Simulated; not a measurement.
**NiF2: one geometry, two states**

Aim: solve NiF2 (a borrowed structure type, volume estimated) from each of its saved states, at one geometry and mesh, and see which is lowest and how they differ.

All numbers below are computed with an electronic-structure code (DFT, r2SCAN, with U_eff = 2.96 eV on Ni d and an intersite V, plane waves, PAW).

## Step 1: Geometry

Symmetry: P4_2/mnm, No. 136, tetragonal system. The conventional cell has a = 4.680 Å, b = 4.680 Å, c = 3.188 Å, α = 90.00°, β = 90.00°, γ = 90.00°. F (site symmetry m2m) has 3 Ni at 2.02 to 2.05 Å as nearest neighbours. Ni (site symmetry mmm) is surrounded by 6 F at 2.02 to 2.05 Å.

As a file:

```cif
data_structure
_symmetry_space_group_name_H-M 'P 1'
_symmetry_Int_Tables_number 1
_cell_length_a 4.6801
_cell_length_b 4.6801
_cell_length_c 3.1880
_cell_angle_alpha 90.000
_cell_angle_beta 90.000
_cell_angle_gamma 90.000
_cell_volume 69.83
loop_
_atom_site_label
_atom_site_type_symbol
_atom_site_fract_x
_atom_site_fract_y
_atom_site_fract_z
_atom_site_occupancy
F1 F 0.30460 0.30460 0.00000 1
F2 F 0.19540 0.80460 0.50000 1
F3 F 0.69540 0.69540 0.00000 1
F4 F 0.80460 0.19540 0.50000 1
Ni1 Ni 0.00000 0.00000 0.00000 1
Ni2 Ni 0.50000 0.50000 0.50000 1
```

The states: A, Ni5 up, Ni6 up (collinear spin); B, Ni5 up, Ni6 down (collinear spin). Each run reads its own saved solution as saved_state.

## Step 2: Run from state A

Input file input.yaml:

```yaml
crystal:
  lattice:
    - [4.680108, 0.0, 0.0]
    - [0.0, 4.680108, 0.0]
    - [0.0, 0.0, 3.187961]
  atoms:
    - { symbol: F, position: [0.3046, 0.3046, 0.0], spin: 0.0 }
    - { symbol: F, position: [0.1954, 0.8046, 0.5], spin: 0.0 }
    - { symbol: F, position: [0.6954, 0.6954, 0.0], spin: 0.0 }
    - { symbol: F, position: [0.8046, 0.1954, 0.5], spin: 0.0 }
    - { symbol: Ni, position: [0.0, 0.0, 0.0], spin: 2.0 }
    - { symbol: Ni, position: [0.5, 0.5, 0.5], spin: 2.0 }
kpoints:
  mp_grid: { grid: [5, 5, 7], shift: [0, 0, 0] }
magnetization:
  spin_polarized: true
scf:
  occupations: { method: tetrahedron }
  lower_state_search: "off"
  max_iter: 200
hamiltonian:
  pseudopotentials: { kind: paw }
  xc: r2scan
  hubbard:
    projectors: all-electron-ortho-atomic
    sites:
      - { species: Ni, l: d, u_eff: 2.96 }
      - { species: F, l: p, u_eff: 0.0 }
    v: [{ species: [Ni, F], l: [d, p], v: 0.34, r_cut: 2.419 }]
basis:
  ecutwfc: 500
  fft_grid_basis: typed
output:
  forces: true
  stress: true
  eigenvalues: true
  bader: true
  populations: true
  elf: true
  write_potential: true
  volumetric_format: npy
  dos:
    e_range: [-12, 8]
    de: 0.05
    projected: { site_lists: { F: [F], Ni: [Ni] } }
checkpoint:
  read: saved_state
```

## Step 4: Run from state B

Changes to input.yaml since step 2:

```diff
@@ -6,10 +6,24 @@
   atoms:
-    - { symbol: F, position: [0.3046, 0.3046, 0.0], spin: 0.0 }
-    - { symbol: F, position: [0.1954, 0.8046, 0.5], spin: 0.0 }
-    - { symbol: F, position: [0.6954, 0.6954, 0.0], spin: 0.0 }
-    - { symbol: F, position: [0.8046, 0.1954, 0.5], spin: 0.0 }
+    - { symbol: F, position: [0.3046, 0.3046, 0.0] }
+    - { symbol: F, position: [0.1954, 0.8046, 0.5] }
+    - { symbol: F, position: [0.6954, 0.6954, 0.0] }
+    - { symbol: F, position: [0.8046, 0.1954, 0.5] }
     - { symbol: Ni, position: [0.0, 0.0, 0.0], spin: 2.0 }
-    - { symbol: Ni, position: [0.5, 0.5, 0.5], spin: 2.0 }
+    - { symbol: Ni, position: [0.5, 0.5, 0.5], spin: -2.0 }
 kpoints:
   mp_grid: { grid: [5, 5, 7], shift: [0, 0, 0] }
+  band_path:
+    path:
+      - [0.0, 0.0, 0.0]
+      - [0.0, 0.5, 0.0]
+      - [0.5, 0.5, 0.0]
+      - [0.0, 0.0, 0.0]
+      - [0.0, 0.0, 0.5]
+      - [0.0, 0.5, 0.5]
+      - [0.5, 0.5, 0.5]
+      - [0.0, 0.0, 0.5]
+      - [0.0, 0.5, 0.0]
+      - [0.0, 0.5, 0.5]
+      - [0.5, 0.5, 0.0]
+    npoints: 6
 magnetization:
```

(Steps that only read results are left out.)

**Question.** What will these runs give? Wanted: for each run, free energy; largest site moment; size of the net moment; gap; pressure; largest force.

**Answer**, as computed:

```
state  free energy (meV/atom)  largest site moment (μB)  size of the net moment (μB/cell)  gap (eV)  pressure (GPa)  largest force (eV/Å)  SCF cycles
    A                     5.4                      1.77                              4.00      4.66            -5.2                  0.05          12
    B                     0.0                      1.76                              0.00      5.20            -5.4                  0.03          13
```

What this shows: State B lies lowest, 5.4 meV per atom under state A. Every run converged, so convergence alone does not show that a state is the lowest.

Keep in mind: empty levels are not fully converged; gaps of Fe, Co and Ni magnets can come out low on these datasets; forces and stress under tetrahedra may miss the slope of the energy.

Of two timed runs behind this (inputs of 6 atoms), the shorter took 43 s of wall time and the longer 55 s, on one thread (processor not recorded). The program was a development build.
